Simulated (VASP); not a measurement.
# A VASP 6.6.1 single-point calculation on MgSe

INCAR

```
NELM = 120
LREAL = .FALSE.
LASPH = .TRUE.
PREC = Single
NBANDS = 16
GGA = PE
EDIFF = 1E-7
LWAVE = .FALSE.
NSW = 0
ISMEAR = -1
SIGMA = 0.02
IBRION = -1
ISIF = 2
LCHARG = .FALSE.
ENCUT = 520
```

KPOINTS

```
KPOINTS created by Atomic Simulation Environment
0
Gamma
4 4 4
0 0 0
```

POSCAR

```
Mg Se
 1.0000000000000000
    -0.0000000000000000    2.9735414862069010    2.9735414862069010
     2.9735414862069010    0.0000000000000000    2.9735414862069010
     2.9735414862069010    2.9735414862069010    0.0000000000000000
 Mg  Se
   1   1
Cartesian
  0.0000000000000000  0.0000000000000000 -0.0000000000000000
  1.4867707431034505  1.4867707431034505  1.4867707431034505
```

The recommended PBE PAW datasets give the neutral cell 8 valence electrons.

Command

```
mpirun -np 1 vasp_std
```

Q: How does this run end, and what does it give?

A: It converged. Results: gap between bands v and c on the k mesh 2.63 eV; least direct gap on the k mesh 2.63 eV; pressure 1.2 GPa. Band v is the last that the valence electrons fill when counted band by band, and c is the next.

OSZICAR

```
N       E                     dE             d eps       ncg     rms          rms(c)
DAV:   1     0.253216295342E+02    0.25322E+02   -0.30254E+03   256   0.389E+02
DAV:   2    -0.598526180732E+01   -0.31307E+02   -0.29756E+02   344   0.750E+01
DAV:   3    -0.784428154300E+01   -0.18590E+01   -0.18564E+01   352   0.192E+01
DAV:   4    -0.785501492123E+01   -0.10733E-01   -0.10733E-01   328   0.168E+00
DAV:   5    -0.785510699110E+01   -0.92070E-04   -0.92070E-04   344   0.152E-01    0.300E+00
DAV:   6    -0.752387781013E+01    0.33123E+00   -0.52944E-01   320   0.202E+00    0.179E+00
DAV:   7    -0.748868718224E+01    0.35191E-01   -0.23942E-01   352   0.146E+00    0.105E+00
DAV:   8    -0.749477082972E+01   -0.60836E-02   -0.18914E-02   320   0.499E-01    0.532E-01
DAV:   9    -0.749412648672E+01    0.64434E-03   -0.14961E-03   336   0.128E-01    0.210E-01
DAV:  10    -0.749420979989E+01   -0.83313E-04   -0.39387E-04   304   0.680E-02    0.190E-02
DAV:  11    -0.749422581717E+01   -0.16017E-04   -0.29280E-05   360   0.173E-02    0.261E-02
DAV:  12    -0.749422760111E+01   -0.17839E-05   -0.34736E-06   304   0.621E-03    0.199E-03
DAV:  13    -0.749422775657E+01   -0.15546E-06   -0.14611E-07   376   0.140E-03    0.214E-03
DAV:  14    -0.749422774267E+01    0.13899E-07   -0.33730E-08   272   0.620E-04
   1 F= -.74942277E+01 E0= -.74942277E+01  d E =-.193224E-10
```

These settings aren't sound, so the numbers aren't properties of the crystal.

On sound settings PBE gives a gap of 2.64 eV on its mesh and a pressure of 1.1 GPa for the intended cell.

Run time: the VASP run behind this (2 atoms in its input) took 5.5 s on one MPI rank of Intel Xeon Platinum 8488C. The host was shared with other jobs, which can slow a run.
